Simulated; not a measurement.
# GeSe, one cell by several methods

```
CELL_PARAMETERS angstrom
0.00000 3.17243 3.17243
3.17243 0.00000 3.17243
3.17243 3.17243 0.00000
ATOMIC_POSITIONS crystal
Ge 0.00000 0.00000 0.00000
Se 0.25000 0.25000 0.25000
```

Atoms are numbered in the order listed.

The conventional cell has a = 6.345 Å, b = 6.345 Å, c = 6.345 Å, α = 90.00°, β = 90.00°, γ = 90.00°. Ge (atom 1) is surrounded by 4 Se at 2.75 Å. Se (atom 2) is surrounded by 4 Ge at 2.75 Å.

The cell was built from the zincblende type and relaxed in the same program, and has space group F-43m; it needn't be a known or the stable phase.

Methods: DFT, PBE, PAW with the program's default frozen-core files, scalar-relativistic; DFT, PBE, all-electron PAW with datasets made for the crystal, scalar-relativistic; DFT, PBE, all-electron LAPW, scalar-relativistic.

For PAW: a Γ-centred 10×10×10 k mesh, Fermi–Dirac smearing of 0.08 eV, cutoff 420 eV, no spin polarisation. The crystal-made all-electron datasets (AE datasets) take a cutoff of 160 eV at this cell. LAPW targets a basis error of 0.5 meV/atom. The runs share mesh, smearing and spin set-up. Plane-wave (PAW) pressures include the program's estimate of the Pulay term.

Stress and pressure are positive in compression.

Levels count from the Fermi level.

| quantity | PAW | AE datasets | LAPW |
| --- | --- | --- | --- |
| pressure (GPa) | 0.01 | 0.02 | 0.02 |
| highest filled level at X (eV) | -0.050 | -0.050 | -0.050 |
| lowest empty level at X (eV) | 4.548 | 4.548 | 4.548 |
| highest filled level at U (eV) | -0.651 | -0.651 | -0.651 |
| lowest empty level at U (eV) | 1.288 | 1.288 | 1.288 |
| highest filled level at L (eV) | -2.512 | -2.512 | -2.512 |
| lowest empty level at L (eV) | 2.120 | 2.119 | 2.119 |

PAW's pressure differs from the LAPW value by about 0.01 GPa or less.

Timing: 3 timed runs behind this (inputs of 2 atoms) needed 16 to 42 s of wall time each, on one thread of Arm Neoverse V1. Launch command: `dft run input.yaml --threads 1 --pin off --max-ram 2048MiB --backend cpu --events-out ev --progress --plain --runs-dir out`. The hosts were shared, and the program was a development build.
